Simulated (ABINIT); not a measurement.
Write the native input for ABINIT 10.8.3 (patched build) that does the following.

```
Task                      : single point
Functional                : LDA
Potentials or basis       : JTH PAW LDA v2.0
Cutoff                    : 680 eV
k mesh                    : 7 × 7 × 7
Occupations               : gaussian, width 0.05 eV
Spin                      : collinear spin, random start
Starting moments          : [1.51, 0.0] μB
Hubbard terms             : Cr d U = 3 eV
Double counting (usepawu) : 1
Fine-grid cutoff          : 1278.94 eV
```

The system is CrN.

```
CELL_PARAMETERS angstrom
2.89625 0.00000 0.00000
-1.44812 2.50822 0.00000
0.00000 0.00000 2.82659
ATOMIC_POSITIONS crystal
Cr 0.00000 0.00000 0.00000
N 0.66667 0.33333 0.50000
```

The cell comes from a database or a generator and needn't be the stable form of this composition.

The input as run:

run.abi

```
# Pseudopotentials
pp_dirpath "./"
pseudos "Cr.LDA_PW-JTH.xml, N.LDA_PW-JTH.xml"

# Structure
acell 2.89624747 2.8962474635 2.82659404 Angstrom
rprim
     1.0000000000     0.0000000000     0.0000000000
    -0.4999999994     0.8660254041     0.0000000000
     0.0000000000     0.0000000000     1.0000000000
ntypat 2
znucl 24 7
natom 2
typat 1 2
xcart
     0.0000000000     0.0000000000     0.0000000000
     2.7365572569     1.5799520641     2.6707443005

# Plane-wave basis
ecut 25.0
pawecutdg 47.0

# k points
kptopt 1
ngkpt 7 7 7
nshiftk 1
shiftk 0.0 0.0 0.0

# Exchange and correlation
ixc 7

# Bands and occupations
nband 31
occopt 7
tsmear 0.00183747

# Spin
nsppol 2
spinat
     0.0000000000     0.0000000000     1.5100000000
     0.0000000000     0.0000000000     0.0000000000

# DFT+U
usepawu 1
lpawu 2 -1
upawu 3.0 0.0 eV
jpawu 0.0 0.0 eV

# SCF cycle
nstep 100
tolvrs 1.0e-9

# Output
iomode 3
prtwf 0
prtden 0
prteig 0
prtebands 0
enunit 2
```

Potentials or basis: JTH PAW LDA v2.0.

The run is started by

```console
$ abinit run.abi > log 2>&1
```

It gave:

* Band gap on the k mesh: none (metal or under the smearing width)
* Net moment: 1.08 μB per cell
* Site moments: Cr +1.33; N -0.20 μB
* Valence electrons inside the program's atomic spheres: Cr 11.96; N 2.47

Caveat: a cell with one magnetic atom can't hold antiferromagnetic order, which such compounds often take.

Wall time 72 s on 1 thread of Arm Neoverse V2 (shared host), peak memory 0.11 GiB.
